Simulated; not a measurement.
## CdO: frozen-core PAW against all-electron methods

```
Cd O
1.0
     0.00000    2.56708    2.56708
     2.56708    0.00000    2.56708
     2.56708    2.56708    0.00000
Cd O
1 1
Direct
  0.00000 0.00000 0.00000
  0.25000 0.25000 0.25000
```

Atoms are numbered in the order listed.

The structure comes from a relaxation in the same program, started in the zincblende type, and has space group F-43m. Whether it is a known phase or the ground state wasn't checked.

Methods: DFT, PBEsol, PAW with the program's default frozen-core files, scalar-relativistic; DFT, PBEsol, all-electron LAPW, scalar-relativistic.

For PAW: a Γ-centred 13×13×13 k mesh, Fermi–Dirac smearing of 0.05 eV, cutoff 420 eV, no spin polarisation; the PAW files were made with PBE, and the program remakes their frozen cores for this functional. LAPW targets a basis error of 0.5 meV/atom. The runs share mesh, smearing and spin set-up. Plane-wave (PAW) pressures include the program's estimate of the Pulay term.

Stress and pressure are positive in compression.

Levels count from the Fermi level.

```
                      quantity     PAW    LAPW
                pressure (GPa)   -4.55   -4.49
highest filled level at X (eV)  -1.844  -1.843
  lowest empty level at X (eV)   4.570   4.570
highest filled level at Γ (eV)  -0.153  -0.153
  lowest empty level at Γ (eV)  11.809  11.807
```

PAW's pressure differs from the LAPW value by -0.06 GPa.

Cost: of two timed runs behind this (inputs of 2 atoms), the shorter needed 5.5 s of wall time and the longer 35 s, on one thread of Arm Neoverse V2. Launch command: `dft run input.yaml --threads 1 --pin off --max-ram 2048MiB --backend cpu --events-out ev --progress --plain --runs-dir out`. The hosts were shared, so the times are rough. The program was a development build.
